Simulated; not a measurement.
**LaSi (FeB type): other levels of theory at one geometry**

An exercise on one series of results from a longer session: the logs are not shown, and one member is left open.

Program: an electronic-structure code. Level of theory: DFT at several levels, plane waves, PAW. These are calculated values, not measurements.

2 further runs of the same task are left out: 2 that didn't finish.

### The structure to begin with

It takes space group Pnma (No. 62, orthorhombic). Conventional cell: a = 8.454 Å, b = 4.011 Å, c = 6.059 Å, α = 90.00°, β = 90.00°, γ = 90.00°. La (site symmetry m) is surrounded by 7 Si at 3.15 to 3.30 Å. Si (site symmetry m) is surrounded by 2 Si at 2.52 Å and 7 La at 3.15 to 3.30 Å.

Coordinates:

```cif
data_structure
_symmetry_space_group_name_H-M 'P 1'
_symmetry_Int_Tables_number 1
_cell_length_a 8.4542
_cell_length_b 4.0107
_cell_length_c 6.0593
_cell_angle_alpha 90.000
_cell_angle_beta 90.000
_cell_angle_gamma 90.000
_cell_volume 205.45
loop_
_atom_site_label
_atom_site_type_symbol
_atom_site_fract_x
_atom_site_fract_y
_atom_site_fract_z
_atom_site_occupancy
La1 La 0.82012 0.25000 0.11375 1
La2 La 0.32012 0.25000 0.38625 1
La3 La 0.17988 0.75000 0.88625 1
La4 La 0.67988 0.75000 0.61375 1
Si1 Si 0.96674 0.25000 0.61660 1
Si2 Si 0.46674 0.25000 0.88340 1
Si3 Si 0.03326 0.75000 0.38340 1
Si4 Si 0.53326 0.75000 0.11660 1
```

An earlier run at PBE left this cell at 25.682 Å³/atom and 0.00 GPa (4×8×6 mesh), no gap.

Levels to run: PBE+SOC; r²SCAN; PBEsol; LDA. Hardware: 4 threads of Arm Neoverse V1, shared host.

Set-up of the first run:

Contents of input.yaml:

```yaml
crystal:
  lattice:
    - [8.4541976744, 0.0, 0.0]
    - [0.0, 4.0106926519, 0.0]
    - [0.0, 0.0, 6.0592952057]
  atoms:
    - { symbol: La, position: [0.8201191987, 0.25, 0.1137525727] }
    - { symbol: La, position: [0.3201191987, 0.25, 0.3862474273] }
    - { symbol: La, position: [0.1798808013, 0.75, 0.8862474273] }
    - { symbol: La, position: [0.6798808013, 0.75, 0.6137525727] }
    - { symbol: Si, position: [-0.0332610645, 0.25, 0.6165985161] }
    - { symbol: Si, position: [0.4667389355, 0.25, 0.8834014839] }
    - { symbol: Si, position: [1.0332610645, 0.75, 0.3834014839] }
    - { symbol: Si, position: [0.5332610645, 0.75, 0.1165985161] }
basis:
  ecutwfc: 420
  ecutrho_ratio: 4
kpoints:
  mp_grid: { grid: [4, 8, 6] }
hamiltonian:
  xc: pbe
scf:
  occupations: { method: gaussian, width: 0.05 }
output:
  forces: true
  stress: true
  eigenvalues: true
  populations: true
  hubbard: { sites: [{ species: La, l: f }] }
  dos: { projected: true, de: 0.02 }
  write_density: true
  write_potential: true
  elf: true
  volumetric_format: npy
magnetization:
  noncollinear: true
  spin_orbit: true
```

Run with:

```sh
dft run input.yaml --threads 4 --pin off --max-ram 8192MiB --backend cpu --events-out ev --progress --plain --runs-dir out
```

Among the steps run: PBE+SOC; r²SCAN; PBEsol; LDA.

One table of the session follows, with a row left open; its other results are not shown here.

| level | pressure (GPa) |
| --- | --- |
| PBE | 0.0 |
| LDA | ? |
| PBEsol | -2.5 |
| PBE+SOC | 0.0 |
| r²SCAN | 0.5 |

Q: Estimate the row for LDA from the others.

As computed: pressure (GPa): -4.1. In the column «pressure (GPa)» it is the lowest.

The pressure runs from -4.1 GPa (LDA) to 0.5 GPa (r²SCAN); a negative pressure means that level wants a smaller cell, a positive one a larger cell. Total energies of different levels have different zeros and can't be compared.

Wall time of the runs with 8 atoms in the input: PBEsol single point, 12 s; LDA single point, 12 s; r2SCAN single point, 29 s; PBE single point, 68 s; PBE single point with spin-orbit coupling, 2.4 min. They ran on 4 threads of Arm Neoverse V1. Each time covers all that its run computed. The machines were shared, and the program was a development build.
